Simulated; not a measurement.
**CaSi2: relaxation step by step**

Recipe of this trial structure of CaSi2: 3-, 6-connected net, elements by coordination (I4_1/amd, No. 141). Lengths were set from tabulated atomic sizes, so they are only a guess.

```yaml
crystal:
  lattice:
    - [-2.64339, 2.64339, 6.37464]
    - [2.64339, -2.64339, 6.37464]
    - [2.64339, 2.64339, -6.37464]
  atoms:
    - { symbol: Ca, position: [0.00000, 0.00000, 0.00000] }
    - { symbol: Ca, position: [0.75000, 0.25000, 0.50000] }
    - { symbol: Si, position: [0.78721, 0.78721, 0.00000] }
    - { symbol: Si, position: [0.53721, 0.03721, 0.50000] }
    - { symbol: Si, position: [0.96279, 0.46279, 0.50000] }
    - { symbol: Si, position: [0.21279, 0.21279, 0.00000] }
```

Theory: DFT PBE, scalar-relativistic, plane waves, PAW. Cutoff 420 eV, Gaussian smearing, Γ-centred meshes. Cell and atoms relax first on a coarse mesh and then on a finer one. In between, the cell is made exact in the group found at 0.06 Å. In metals the finer mesh still leaves noise of several meV/atom or more. The steps can't lower the symmetry of their start. No spin polarisation.

Steps on the 6×6×6 mesh (6 atoms, 24 steps). The free energy counts from the last step; some steps are skipped; the plane-wave basis is renewed at times, which shifts energy and pressure.

| step | ΔF (meV/atom) | V (Å³/atom) | P (GPa) | largest force component (eV/Å) |
| --- | --- | --- | --- | --- |
| 1 | 1247.4 | 29.70 | 4.98 | 0.034 |
| 3 | 1135.0 | 34.87 | 0.47 | 0.213 |
| 5 | 1011.7 | 36.25 | -0.08 | 0.209 |
| 6 | 924.9 | 36.36 | -0.23 | 0.114 |
| 8 | 712.7 | 35.28 | -0.32 | 0.361 |
| 10 | 429.0 | 31.09 | 0.88 | 0.680 |
| 12 | 249.9 | 27.11 | 1.59 | 0.091 |
| 13 | 237.9 | 26.91 | 0.08 | 0.194 |
| 15 | 236.9 | 27.03 | 0.00 | 0.025 |
| 17 | 91.5 | 27.11 | 3.47 | 0.054 |
| 19 | 24.1 | 27.58 | 1.52 | 0.078 |
| 20 | 7.4 | 27.95 | 0.50 | 0.011 |
| 22 | 0.9 | 27.73 | -0.21 | 0.082 |
| 24 | 0.0 | 27.67 | 0.04 | 0.006 |

The relaxed structure, after a last relaxation on the converged mesh:

```
Ca Si
1.0
    -1.93591    1.93591   11.18233
     1.93591   -1.93591   11.18233
     1.93591    1.93591  -11.18233
Ca Si
2 4
Direct
  0.00000 0.00000 0.00000
  0.75000 0.25000 0.50000
  0.84659 0.84659 0.00000
  0.59659 0.09659 0.50000
  0.90341 0.40342 0.50000
  0.15341 0.15341 0.00000
```

The symmetry stays I4_1/amd (No. 141). The volume per atom shrinks by 5.9 %, from 29.7 to 27.9 Å³. The shortest distance goes from 2.69 Å (Ca–Si) to 2.32 Å (Si–Si). The ratio c/a of the conventional cell changes by a factor of 2.40. The energy falls by about 1.2 eV/atom (the start's value is from the coarse mesh). Ca has 4 Si at 2.90 Å and 2 Si at 3.43 Å; around Si lie 2 Si at 2.32 Å and 2 Ca at 2.90 Å.

For CaSi2, the volume per atom is 27.94 Å³. The density is 1.91 g/cm³. The energy over the elements is +0.13 eV/atom and the gap on the 14×14×14 mesh of the 6-atom cell is 0 eV (a metal).

The zero of energy is the elements' standard structures at the same level; no fitted shifts are applied.

The last run used Gaussian smearing of 0.10 eV. A structure relaxed within its symmetry needn't be a true minimum. In all, the 3 runs took 9.4 min on 1 thread of Arm Neoverse V1, on a shared host.
